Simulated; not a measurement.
Level of theory: DFT PBE, scalar-relativistic, plane waves, PAW. Settings: cutoff 420 eV, Γ-centred meshes spaced at most about 0.3 Å⁻¹, and about 0.25 Å⁻¹ or finer for metals (2π included), Gaussian smearing. No spin polarisation.

Temperature and zero-point effects are left out.

**Question.** Order these relaxed structures of Zr3W4Se by energy, lowest first, with the energy over the lowest of them.
A.

```
CELL_PARAMETERS angstrom
3.24730 0.00000 0.00000
0.00000 3.24730 0.00000
0.00000 0.00000 14.08849
ATOMIC_POSITIONS crystal
Zr 0.00000 0.00000 0.50000
Zr 0.50000 0.50000 0.86453
Zr 0.50000 0.50000 0.13547
W 0.00000 0.00000 0.26974
W 0.50000 0.50000 0.37137
W 0.50000 0.50000 0.62863
W 0.00000 0.00000 0.73026
Se 0.00000 0.00000 0.00000
```

B.

```
CELL_PARAMETERS angstrom
3.23074 0.00000 0.00000
0.00000 3.23074 0.00000
0.00000 0.00000 14.34948
ATOMIC_POSITIONS crystal
Zr 0.50000 0.50000 0.86053
Zr 0.00000 0.00000 0.28282
Zr 0.50000 0.50000 0.12441
W 0.50000 0.50000 0.40979
W 0.00000 0.00000 0.51338
W 0.50000 0.50000 0.62902
W 0.00000 0.00000 0.73189
Se 0.00000 0.00000 0.00316
```

C.

```
CELL_PARAMETERS angstrom
3.86291 0.00000 0.00000
0.00000 3.86291 0.00000
0.00000 0.00000 9.88694
ATOMIC_POSITIONS crystal
Zr 0.00000 0.00000 0.75082
Zr 0.50000 0.50000 0.25909
Zr 0.50000 0.50000 0.75795
W 0.50000 0.00000 0.00121
W 0.50000 0.00000 0.50792
W 0.00000 0.50000 0.00121
W 0.00000 0.50000 0.50792
Se 0.00000 0.00000 0.21389
```

**Answer.** B (0 meV/atom), A (22 meV/atom), C (436 meV/atom). Forms: B P4mm; A P4/mmm; C P4mm. Counting W or Zr atoms around Se (for each partner element, those within 1.25 times its shortest distance or 1.15 times the sum of covalent radii, where it is the nearest in units of that sum or under 1.3; a plus sign parts groups by distance over the sum of covalent radii): B has Se 8; A has Se 8; C has Se 8+4. All come from invented guesses.

For metals, differences of a few meV/atom aren't resolved. These runs have no spin–orbit coupling, which can matter for W. Cells relaxed within their symmetry can be saddle points. Some candidate types were left out of the draw beforehand, so a known form may be missing.
